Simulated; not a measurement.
Charge transition levels of B started in the widest void in diamond Si

Supercell of 129 atoms (a = 15.366 Å, b = 15.366 Å, c = 15.366 Å, α = 60.00°, β = 60.00°, γ = 60.00°), the single k point (¼, ¼, ¼) without its symmetry partners, the program with PAW and plane waves, without spin–orbit coupling. Each charge state was relaxed with PBEsol; where several starts ran, each row takes the lowest. The valence top and gap of the host come from its small cell on a dense mesh, with the band extrema sought between the mesh points, lined up by the mean potential. Energies hold the monopole and alignment terms (assumed dielectric constant 11.7) and put the Fermi level at the host's valence top.

PBEsol (host gap 0.46 eV):

```tsv
charge	energy less that of q = +2 (eV)	moment (μB)	nearest atoms to the placed atom or the middle of the vacant sites (Å)
+2*	0.000	0.0	Si 2.22, Si 2.22, Si 2.23, Si 2.53
+1	-0.357	0 (no spin)	Si 2.21, Si 2.21, Si 2.24, Si 2.52
0	-0.305	1.0	Si 2.17, Si 2.17, Si 2.19, Si 2.22
```

(1) Where do the PBEsol transition levels lie? A level (q/q′) is [E(q′) − E(q)]/(q − q′).

* the charge sits partly or wholly in a band of the host, so this cell can't place a level with this state, and a match or miss with it says little.

A level within a few tenths of an eV of an edge may be shallow, or near the edge only because that functional's gap is too small. A cell of this size at one k point can't place a shallow carrier.

Each state relaxed from few starts and may have missed a lower structure; the structure can change with the charge, also beyond the atoms listed.

By PBEsol the host's top filled band at this k point lies 0.07 eV below the valence top and its lowest empty band 0.17 eV above the conduction edge. A charge in those bands shifts the levels by as much, and the point-charge term doesn't apply to it.

A level outside the gap means that one of its two charge states isn't stable for a Fermi level in the gap, in this cell.

Results:

(1) Among the charges computed, from the valence top: (+2/+1) at -0.36 eV (with a starred state), below the gap; (+1/0) at 0.05 eV.

Interstitial boron brings three valence electrons without replacing a host atom, so it need not act as the shallow acceptor that substitutional boron is. The neutral state has an odd electron count, and its moment of 1.0 μB fits one unpaired spin. Adding this electron brings the fourth listed silicon in from 2.52 to 2.22 Å, which suggests that the electron takes part in bonding around boron. Going from +1 to +2 hardly changes the listed distances, as expected if the second hole sits in the host valence band rather than in a boron-centred orbital.

The (+1/0) level at 0.05 eV disagrees with the established donor level of interstitial boron, which lies in the upper part of the gap. The listed B–Si distances in the +1 state are all long for a normal bond, whereas the accepted positive ground state has near-substitutional boron beside a silicon interstitial. The relaxation therefore probably stayed in a metastable void configuration, placing the level too low. Without a negative charge state, the known negative-U behaviour remains untested.

Wall times, where recorded: PBEsol single point (3 runs, 2 to 128 atoms), 2.1 to 37 s each on 7 to 8 threads, plus one NVIDIA GB300 GPU for 2 of the runs; PBEsol relaxation (3 runs, 129 atoms), 34 to 46 s each on one NVIDIA GB300 GPU, with 8 threads. They ran on 7 to 8 threads of Arm Neoverse V2 (where recorded), plus one NVIDIA GB300 GPU for 5 of the runs. Launch command of the longest: `dft run in.yaml --threads 8 --pin off --max-ram 118750MiB --runs-dir r --events-out ev --progress --plain --backend cuda --devices 0,`. Each time covers all that its run computed. Some machines were shared, and the program was a development build.
